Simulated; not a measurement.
**Two states of CoCl2**

```xyz
6
Lattice="5.7541 0.0000 0.0000 0.0000 5.7541 0.0000 0.0000 0.0000 3.7825" Properties=species:S:1:pos:R:3 pbc="T T T"
Co    0.0000    0.0000    0.0000
Co    2.8771    2.8771    1.8912
Cl    1.7493    1.7493    0.0000
Cl    4.0049    4.0049    0.0000
Cl    4.6263    1.1278    1.8912
Cl    1.1278    4.6263    1.8912
```

The numbers come from plane-wave PAW DFT: PBE, 420 eV, 3×3×5 Γ-centred k points, fermi-dirac occupations (width 0.05 eV). Nothing was relaxed.

State A: Co1 up, Co2 up (collinear spin). State B: Co1 up, Co2 down (collinear spin).

**Question.** Which state is lower, and how do they differ?

**Answer.** State B is lower by 17.7 meV an atom at zero smearing.

```tsv
state	free energy (meV/atom)	largest moment in a small sphere (μB)	net moment (μB/cell)	gap on mesh (eV)	pressure (GPa)	largest force (eV/Å)
A	17.5	2.54	6.00	0.13	-2.3	0.05
B	0.0	2.44	0.00	0.39	-2.5	0.07
```

Origin: a known structure type with other elements, at an estimated volume, so it need not be a known compound. Caveats: gaps of Fe, Co and Ni magnets come out low on these datasets; semilocal functionals often miss the gap of such magnets; the k mesh is coarse if the cell is a metal; the gap is not wide against the smearing.

Timing: of two timed runs behind this (inputs of 6 atoms), the shorter took 30 s of wall time and the longer 38 s, on one thread (processor not recorded). The program was a development build.
